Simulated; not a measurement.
## ¹¹⁹Sn Mössbauer parameters in InP with Sn replacing In

Cell: a supercell of InP (zinc blende type, F-43m) built from a COD entry, with the ions relaxed around the defect (PBE).

```cif
data_In26SnP27
_symmetry_space_group_name_H-M 'F-43m'
_symmetry_Int_Tables_number 216
_cell_length_a 17.5830
_cell_length_b 17.5830
_cell_length_c 17.5830
_cell_angle_alpha 90.000
_cell_angle_beta 90.000
_cell_angle_gamma 90.000
loop_
_atom_site_label
_atom_site_type_symbol
_atom_site_symmetry_multiplicity
_atom_site_Wyckoff_symbol
_atom_site_fract_x
_atom_site_fract_y
_atom_site_fract_z
Sn Sn 4 a 0.0000 0.0000 0.0000
In2 In 48 h 0.1670 0.0003 0.1670
In5 In 16 e 0.3332 0.8332 0.1668
In9 In 16 e 0.6666 0.6666 0.3334
In15 In 24 f 0.5000 0.6667 0.5000
P28 P 16 e 0.0839 0.9161 0.0839
P29 P 24 g 0.2500 0.9167 0.2500
P33 P 48 h 0.5833 0.7500 0.4167
P41 P 16 e 0.4166 0.5834 0.4166
P54 P 4 c 0.7500 0.2500 0.7500
```

One atom of each set is listed; the run and its k-mesh use a cell of 54 atoms with edges of 12.43, 12.43, 12.43 Å.

The numbers come from a DFT calculation (r2SCAN, plane waves and PAW, scalar-relativistic, 500 eV cutoff, Γ-centred 2×2×2 k-points, Fermi–Dirac smearing 0.01 eV, cell charge -1).

Isomer shifts (against SnO₂) follow from the electron density at the nucleus, δ = α(ρ − ρ₀), with α = 0.093 mm s⁻¹ a₀³ and ρ₀ = 183072.84 a₀⁻³ from a line fitted to 8 measured compounds at this level of theory (rms miss 0.14 mm/s). ΔE_Q = ½eQV_zz(1 + η²/3)^½ with Q = -0.132 b for the 23.9 keV state.

Q: What would the ¹¹⁹Sn spectrum's parameters be?

A: 

```
site  atoms    first shell  ρ − ρ₀ (a₀⁻³)  δ (mm/s)  ΔE_Q (mm/s)  η
  Sn      1  4 P at 2.55 Å           24.2      2.25         0.00  –
```

The shift of Sn is in the range of covalently or intermetallically bonded tin.

The run isn't spin-polarised, and a state with spin may lie lower. The defect repeats with the cell of 54 atoms, so it feels its images: sites between two images don't show the values beside a lone defect, and zeros or small values of η there can come from the images' arrangement. The relaxation keeps the site symmetry -43m of the start, so the impurity can't leave its site; a distortion that would localise the partly filled state isn't explored. A uniform background compensates the cell's charge.

Time and hardware: the run behind this (54 atoms in its input) took 77 s of wall time on 4 threads of Intel Xeon Platinum 8488C (Sapphire Rapids), with a peak memory of 6 GiB. Launch command: `dft run input.yaml --threads 4 --pin off --max-ram 8192MiB --backend cpu --events-out ev --progress --plain --runs-dir out`. The host was shared with other jobs. The program was a development build.
